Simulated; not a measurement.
All numbers below come from DFT PBE, scalar-relativistic, plane waves, PAW. All cells share a 420 eV cutoff and Γ-centred k meshes spaced at most about 0.3 Å⁻¹ (2π included). No spin polarisation.

Temperature and zero-point effects are left out.

**Question.** Which of these relaxed structures of Be3CdO4 is the lowest in energy?
A. Space group R3 (No. 146), trigonal, a = 6.645 Å, c = 7.388 Å. Be is surrounded by 3 O at 1.55–1.56 Å, 2 Be at 2.60 Å and 1 Cd at 2.68 Å; Cd is surrounded by 3 O at 2.30 Å, 3 O at 2.49 Å and 3 Be at 2.68 Å; O on a site of symmetry 3 is surrounded by 3 Be at 1.56 Å; O on a site of symmetry 1 has 2 Be at 1.55 Å, 1 Cd at 2.30 Å and 1 Cd at 2.49 Å.
B. Space group P-4m2 (No. 115), tetragonal, a = 2.857 Å, c = 8.700 Å. Be on a site of symmetry 2mm has 4 O at 1.68–1.69 Å; Be on a site of symmetry -4m2 has 4 O at 1.69 Å; Cd is surrounded by 4 O at 2.18 Å; O on its first site is surrounded by 4 Be at 1.69 Å; 1 more site not described.
C. Space group Pm (No. 6), monoclinic, a = 4.612 Å, b = 2.834 Å, c = 5.967 Å, β = 92.0°. Around Be on its first site lie 1 O at 1.58 Å and 3 O at 1.69–1.73 Å; Be on its second site is surrounded by 3 O at 1.60–1.61 Å; Cd has 4 O at 2.16–2.22 Å and 1 O at 2.61 Å; around O on its first site lie 3 Be at 1.61–1.69 Å and 1 Be at 2.09 Å; 4 more sites not described.

**Answer.** B. The next of these, C, lies 48 meV/atom higher. Counting O atoms around Be and Cd (those within 1.25 times the shortest such distance or 1.15 times the sum of covalent radii; a plus sign parts nearer from farther groups; a slash parts the counts of unlike sites): B has Be 4, Cd 4; C has Be 3/4, Cd 4+1; A has Be 3, Cd 6. All come from invented guesses. The lowest form computed isn't among them: it has space group Ama2 (No. 40), 9.7 Å³/atom and lies 51 meV/atom below the best shown.

Cells relaxed within their symmetry can be saddle points. Some types were kept out of the candidates beforehand, so the set may lack a known form.
